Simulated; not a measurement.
Se: energy above lowest point and pressure against volume per atom

Equation of state of a cubic crystal from periodic Kohn-Sham density functional theory without spin; pressure of the converged LAPW basis. The results are calculated, by a development build.

Cell of the first row (space group Fd-3m, No. 227):
```
Se
1.0
      0.0000     3.0797     3.0797
      3.0797     0.0000     3.0797
      3.0797     3.0797     0.0000
Se
2
Direct
  0.00000 0.00000 0.00000
  0.25000 0.25000 0.25000
```

Settings of every row: formula Se; structure type diamond; functional r2SCAN; spin treatment none; k mesh 9x9x9; occupation method fermi-dirac; occupation width 0.1 eV; datasets all-electron LAPW; dirac inner shells no; nucleus point.

Limits: a cubic model structure, not a phase known at ambient conditions; modest k-mesh, values are not fully converged in k.

| row | volume per atom (Å³) | energy above lowest point (meV/atom) | pressure (GPa) |
| --- | --- | --- | --- |
| 1 | 29.209 | 16.89 | 3.005 |
| 2 | 30.161 | 3.97 | 1.382 |
| 3 | 31.114 | 0 | -0.009 |
| 4 | 32.066 | ? | ? |
| 5 | 33.019 | 13.94 | -2.217 |

Question: what energy above lowest point and pressure should row 4 give?

Worked fit of energy above lowest point. Take u = (V_r/V)^(2/3) − 1 with V_r = 30.638 Å³ an atom, which is twice the finite (Eulerian) strain; such expansions in the strain, on which the Birch-Murnaghan equation of state is built, carry the rest volume and the bulk modulus. The shown rows have u = 0.03236, 0.01052, -0.01023, -0.04867. Least squares give energy above lowest point = 0.949 + 189.23 × u + 9372.6 × u² meV/atom; a straight line predicts inner rows, each left out in turn, worse (root mean square 9.7 against 0.015 meV/atom). The rows lie off it by 0.00, -0.01, 0.01, 0.00. Its lowest point lies at u = -0.0101, or V = 31.11 Å³ an atom, and the curvature there gives the bulk modulus at fixed shape and fractions, B = (4/9)(1 + u)² E″(u)/V = 42 GPa. The withheld row has u = -0.02991, so the fit gives 0.949 + 189.23 × (-0.02991) + 9372.6 × (-0.02991)² = 3.67 meV/atom.

The calculation gave 3.69 meV/atom. The fit lies 0.02 meV/atom (0.12 % of the column's range) below it; its largest miss of a shown row is 0.01 meV/atom.

Worked fit of pressure. Take u = (V_r/V)^(2/3) − 1 with V_r = 30.638 Å³ an atom, which is twice the finite (Eulerian) strain; such expansions in the strain, on which the Birch-Murnaghan equation of state is built, carry the rest volume and the bulk modulus. The shown rows have u = 0.03236, 0.01052, -0.01023, -0.04867. Least squares give pressure = 0.6592 + 67.129 × u + 165.17 × u² GPa; a straight line predicts inner rows, each left out in turn, worse (root mean square 0.17 against 0.0033 GPa). The rows lie off it by 0.001, -0.002, 0.001, 0.000. The pressure vanishes at u = -0.0101, or V = 31.11 Å³ an atom, and there the bulk modulus at fixed shape and fractions is B = −V dP/dV = (2/3)(1 + u) dP/du = 42.1 GPa. The withheld row has u = -0.02991, so the fit gives 0.6592 + 67.129 × (-0.02991) + 165.17 × (-0.02991)² = -1.201 GPa.

The calculation gave -1.2 GPa. The fit lies 0.001 GPa (0.019 % of the column's range) below it, one unit of the last digit.
